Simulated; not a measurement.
**Structure search for Hf3Si2F**

All numbers below come from DFT PBE, scalar-relativistic, plane waves, PAW. All cells share a 420 eV cutoff and Γ-centred k meshes spaced at most about 0.3 Å⁻¹ (about 0.25 or finer for metals, 2π included). No spin polarisation.

Energies over the elements count from the elements' standard structures at the same level (F₂ as a molecule), with no fitted energy shifts.

All energies are static (0 K, no zero-point motion). Only the structures computed here compete, so a lower one can exist. These runs have no spin–orbit coupling, which can matter for Hf. A magnetic state wasn't ruled out in cells without spin, among them P-6m2, I4/mmm, P6/mmm at 23.0 Å³/atom, P6/mmm at 26.5 Å³/atom.

Invented guesses were relaxed alike, and ends that match in structure were merged. ΔE counts from the first row. Coordination counts Hf or Si atoms around F (for each partner element, those within 1.25 times its shortest distance or 1.15 times the sum of covalent radii, where it is the nearest in units of that sum or under 1.3; the shortest distance is added where it is long for a bond). The ends were matched against large subsets of the Crystallography Open Database and the Materials Project, so a missing match doesn't prove that a structure is unreported.

```
#           reached from  type and space group  atoms  Å³/atom     coordination  ΔE (meV/atom)  gap on mesh (eV)  in databases
1  La2Al3Ge type (P-6m2)       P-6m2 (No. 187)      6     17.2              F 5              0              0.00      no match
2            random cell      I4/mmm (No. 139)      6     20.6              F 2            276              0.00      no match
3  LaB2Rh3 type (P6/mmm)      P6/mmm (No. 191)      6     23.0  F 12 from 3.8 Å            304              0.00      no match
4            random cell      P6/mmm (No. 191)      6     26.5              F 2            533              0.00      no match
```

The lowest: Space group P-6m2 (No. 187), hexagonal, a = 4.541 Å, c = 5.790 Å. Hf on its first site has 3 Hf at 2.62 Å, 2 F at 2.90 Å and 6 Si at 2.92 Å; Hf on its second site has 3 F at 2.62 Å, 2 Hf at 2.90 Å and 6 Si at 3.08 Å; around Hf on its third site lie 3 Hf at 2.62 Å, 2 Hf at 2.90 Å and 6 Si at 2.92 Å; Si has 1 Si at 2.55 Å, 9 Hf at 2.92–3.08 Å, 3 F at 3.08 Å and 1 Si at 3.24 Å; F has 3 Hf at 2.62 Å, 2 Hf at 2.90 Å and 6 Si at 3.08 Å. Its energy over the elements is −0.41 eV/atom. It lies below the elements, which doesn't yet make it stable against other compounds or structures. An observed structure of this formula, if there is one, may be missing.

```cif
data_structure
_symmetry_space_group_name_H-M 'P-6m2'
_symmetry_Int_Tables_number 187
_cell_length_a 4.5411
_cell_length_b 4.5411
_cell_length_c 5.7901
_cell_angle_alpha 90.000
_cell_angle_beta 90.000
_cell_angle_gamma 120.000
_cell_volume 103.40
loop_
_atom_site_label
_atom_site_type_symbol
_atom_site_symmetry_multiplicity
_atom_site_Wyckoff_symbol
_atom_site_fract_x
_atom_site_fract_y
_atom_site_fract_z
_atom_site_occupancy
Hf1 Hf 1 b 0.00000 0.00000 0.50000 1
Hf2 Hf 1 c 0.33333 0.66667 0.00000 1
Hf3 Hf 1 d 0.33333 0.66667 0.50000 1
Si1 Si 2 i 0.66667 0.33333 0.27948 1
F1 F 1 a 0.00000 0.00000 0.00000 1
```

The second: Space group I4/mmm (No. 139), tetragonal, a = 5.161 Å, c = 9.257 Å. Hf on a site of symmetry -4m2 is surrounded by 4 Si at 2.63 Å; Hf on a site of symmetry 4/mmm is surrounded by 2 Si at 2.84 Å; Si has 1 F at 1.79 Å, 4 Hf at 2.63 Å and 1 Hf at 2.84 Å; around F lie 2 Si at 1.79 Å. Counting Hf or Si atoms around F, the first has F 5 and the second has F 2. Cells relaxed within their symmetry can be saddle points. Some structure types and database cells were kept out of the candidates from the start, so a known form may be missing.
